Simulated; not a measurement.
Wurtzite alloy of ZnO and CdO (24 of 48 Zn sites exchanged), 96 atoms

PAW, plane waves. PBEsol relaxation of cell lengths and atoms (angles held) at the single k point (¼, ¼, ¼) without its symmetry partners; single points on the relaxed atoms at the single k point (¼, ¼, ¼) without its symmetry partners, onto which points of the small cell's zone fold. Arrangement: clustered. No spin–orbit coupling unless named.

Relaxed structure:

```
Zn Cd O
1.0
    10.17930    0.00000    0.00000
     0.00000   12.08510    0.00000
     0.00000    0.00000   10.68176
Zn Cd O
24 24 48
Direct
  0.16695 0.09575 0.25126
  0.16978 0.09700 0.74158
  0.00357 0.32905 0.25510
  0.00352 0.32448 0.73854
  0.49720 0.10075 0.24632
  0.49844 0.10076 0.74609
  0.32859 0.32675 0.24649
  0.33131 0.32345 0.74781
  0.16509 0.56863 0.24754
  0.00336 0.84088 0.25061
  0.83576 0.09631 0.25036
  0.83089 0.09856 0.74242
  0.66682 0.32075 0.25066
  0.66397 0.32107 0.74327
  0.00007 0.17573 0.49833
  0.33347 0.17794 0.49711
  0.33460 0.17805 0.99806
  0.16812 0.40188 0.49200
  0.17078 0.40679 0.00163
  0.66539 0.17524 0.49650
  0.66079 0.17399 0.99891
  0.49880 0.39795 0.49598
  0.49612 0.39720 0.99745
  0.83145 0.39975 0.49687
  0.16412 0.56173 0.74615
  0.00076 0.83797 0.74188
  0.49924 0.55878 0.24398
  0.50031 0.55980 0.74441
  0.33048 0.83214 0.24189
  0.33297 0.83615 0.74395
  0.84004 0.56983 0.24814
  0.83644 0.56558 0.73801
  0.66839 0.84112 0.24175
  0.66662 0.84081 0.74479
  0.00268 0.17300 0.99641
  0.00386 0.66238 0.48244
  0.00589 0.66755 0.00678
  0.33045 0.65694 0.49098
  0.33560 0.65779 0.99732
  0.16687 0.93556 0.49005
  0.16832 0.93392 0.00151
  0.83179 0.40323 0.99379
  0.66386 0.66198 0.49319
  0.66260 0.66492 0.99290
  0.49765 0.93849 0.49464
  0.49606 0.94022 0.99454
  0.83451 0.93617 0.49114
  0.83483 0.93622 0.00060
  0.00199 0.17196 0.20100
  0.00051 0.16700 0.68580
  0.32896 0.17016 0.18492
  0.33384 0.17004 0.68249
  0.16465 0.40864 0.18980
  0.16969 0.39205 0.67741
  0.01505 0.67600 0.21532
  0.00377 0.66715 0.68829
  0.66879 0.16524 0.18549
  0.66487 0.16689 0.68156
  0.50003 0.38569 0.18367
  0.49771 0.38837 0.68215
  0.32200 0.65508 0.20538
  0.33312 0.66309 0.69811
  0.15606 0.93624 0.20863
  0.16802 0.94156 0.69525
  0.83377 0.39387 0.19971
  0.83173 0.38986 0.68522
  0.66604 0.66535 0.20165
  0.66463 0.66708 0.70126
  0.49589 0.94301 0.20227
  0.49812 0.94433 0.70147
  0.84959 0.93590 0.20801
  0.83445 0.94276 0.69662
  0.16751 0.10982 0.43658
  0.18355 0.09960 0.92690
  0.99984 0.33125 0.44050
  0.01668 0.33943 0.92183
  0.49869 0.11056 0.43205
  0.49680 0.11017 0.93256
  0.33297 0.33094 0.43169
  0.33006 0.33204 0.93471
  0.16622 0.55390 0.43140
  0.16549 0.56055 0.95017
  0.99991 0.83534 0.43480
  0.00084 0.83662 0.94723
  0.83279 0.10998 0.43568
  0.81835 0.10376 0.92816
  0.66566 0.32991 0.43611
  0.65278 0.32443 0.92829
  0.49989 0.55376 0.45014
  0.50148 0.55313 0.95191
  0.33428 0.83108 0.44869
  0.33430 0.83034 0.95275
  0.83240 0.55663 0.45473
  0.83735 0.57536 0.94439
  0.66477 0.83513 0.44873
  0.66453 0.83840 0.95324
```

Problem. What are the mean bond lengths by pair (pairs within 1.2 times the sum of covalent radii, less contacts 15 % beyond the pair's median; cation–cation pairs of compounds aside; long ionic contacts are cut short by that bound)?

Solution. Cd–O 2.180 ± 0.024 Å (standard deviation, 96 bonds); O–Zn 1.987 ± 0.020 Å (standard deviation, 96 bonds).

Problem. What gap lies between the top filled and the lowest empty level in the single points?

Solution. r²SCAN 1.50 eV (5.9 s on NVIDIA GB200). Away from Γ this isn't the crystal's band gap.
